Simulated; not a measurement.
## Which functional gives which lattice for EuSe?

Starting cell:

```cif
data_structure
_symmetry_space_group_name_H-M 'Fm-3m'
_symmetry_Int_Tables_number 225
_cell_length_a 6.1780
_cell_length_b 6.1780
_cell_length_c 6.1780
_cell_angle_alpha 90.000
_cell_angle_beta 90.000
_cell_angle_gamma 90.000
_cell_volume 235.80
loop_
_atom_site_label
_atom_site_type_symbol
_atom_site_symmetry_multiplicity
_atom_site_Wyckoff_symbol
_atom_site_fract_x
_atom_site_fract_y
_atom_site_fract_z
_atom_site_occupancy
Eu1 Eu 4 b 0.50000 0.00000 0.00000 1
Se1 Se 4 a 0.00000 0.00000 0.00000 1
```

Plane waves and PAW, scalar-relativistic (no spin–orbit coupling), 6×6×6 k-mesh. Spin-polarised, started with parallel moments of up to 7.6 μB. In the setting of the table the starting cell (space group Fm-3m) has 4.369 × 4.369 × 4.369 Å, angles 60.0 / 60.0 / 60.0°. Each functional was followed to zero pressure by scaling the cell, shape and atoms held, then fitted over four more volumes within ±4 % of it.

(1) What cell, stiffness and gap does each give?

Answers

(1) 
```
                 functional  V0 (Å³/atom)                                                 cell  B0 (GPa)  B′ from the pressures  gap on the mesh  largest moment in an atom's sphere (μB)  cutoff (eV)
  RPBE + D4 +U (Eu: 6.0 eV)         29.56  4.374 × 4.374 × 4.374 Å, angles 60.0 / 60.0 / 60.0°        42                    4.1          0.86 eV                                     6.90          420
        LDA +U (Eu: 6.0 eV)         27.36  4.261 × 4.261 × 4.261 Å, angles 60.0 / 60.0 / 60.0°        53                      –          0.27 eV                                     6.86          420
       RPBE +U (Eu: 6.0 eV)         31.63  4.474 × 4.474 × 4.474 Å, angles 60.0 / 60.0 / 60.0°        37                    4.1          1.19 eV                                     6.92          420
       BLYP +U (Eu: 6.0 eV)         31.96  4.490 × 4.490 × 4.490 Å, angles 60.0 / 60.0 / 60.0°        39                    4.2          1.30 eV                                     6.91          420
r2SCAN + D4 +U (Eu: 4.0 eV)         29.42  4.366 × 4.366 × 4.366 Å, angles 60.0 / 60.0 / 60.0°        47                    4.1          0.66 eV                                     6.91          500
```

The volumes span 16.8 %, from LDA +U (Eu: 6.0 eV) to BLYP +U (Eu: 6.0 eV). The stiffness doesn't follow the volume steadily: stiffest LDA +U (Eu: 6.0 eV) (53 GPa at 27.36 Å³/atom), softest RPBE +U (Eu: 6.0 eV) (37 GPa at 31.63 Å³/atom), yet BLYP +U (Eu: 6.0 eV) is stiffer than RPBE +U (Eu: 6.0 eV) in a larger cell (39 against 37 GPa). B′ is left blank where a third-order fit to these five points leaves it in doubt. Adding D4 to RPBE pulls the cell in by 6.5 %.

Caveats: gaps at these levels are rough, and mostly too small; not tested for a lower state; only parallel moments were run, and the real order may differ; state of the open shells carried from another run.

Points behind the fit for LDA +U (Eu: 6.0 eV):

```
V (Å³/atom)  E − Emin (meV/atom)  P (GPa)
     26.262                 7.75     2.30
     26.809                 1.85     1.11
     27.357                 0.00     0.00
     27.904                 1.72    -1.01
     28.451                 6.74    -1.91
```

Cost: 32 of the runs behind this (inputs of 2 atoms) took 0.61 to 2 s of wall time each (median 0.9 s), on 4 threads of AMD EPYC 9R45 (Zen 5). Of these: LDA+U single point (6 runs), 0.66 to 0.81 s each; PBE+U single point (2 runs), 0.61 to 0.98 s each; RPBE+U single point (6 runs), 0.66 to 0.99 s each; BLYP+U single point (6 runs), 0.72 to 1 s each. Launch command: `dft run input.yaml --threads 4 --pin off --max-ram 6144MiB --backend cpu --events-out ev --progress --plain --runs-dir out`. Each time covers all that its run computed. The hosts were shared, and the program was a development build.
